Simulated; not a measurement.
## Sb, omega (AlB2-type): geometry optimisation

Theory: DFT, revPBE, plane waves (420 eV) with PAW, scalar-relativistic. The PAW files were generated under PBE, with cores re-solved for the functional.

k-point mesh 7×7×10, Fermi-Dirac smearing 0.1 eV, no spin polarisation. Cell and atoms relax.

Starting structure:

```
Sb
1.0
     5.35559    0.00000    0.00000
    -2.67780    4.63808    0.00000
     0.00000    0.00000    3.28298
Sb
3
Direct
  0.00000 0.00000 0.00000
  0.33333 0.66667 0.50000
  0.66667 0.33333 0.50000
```

Problem. What cell does the relaxation end in?

Solution. P6/mmm with a = 5.465 Å, c = 3.259 Å (c/a = 0.596); 28.10 Å³ per atom against 27.18 at the start (3.4 %).

Problem. How much energy does the relaxation gain?

Solution. 7.9 meV per atom.

Path of the relaxation (the plane waves are chosen anew near the end, which can shift the energy a little):

```
step  E − E(final) (meV/atom)  V (Å³/atom)  P (GPa)  max force (eV/Å)
   0                     7.88       27.183     1.95             0.000
   1                     1.91       28.499    -0.77             0.000
   2                     0.40       28.171    -0.16             0.000
   3                     0.21       28.127    -0.06             0.000
   4                     0.19       28.096     0.00             0.000
   5                     0.00       28.096    -0.01             0.000
```

Cost: the revPBE relaxation behind this (3 atoms in its input) needed 14 s of wall time on 2 threads of Arm Neoverse V1. The host was shared with other jobs. The program was a development build.
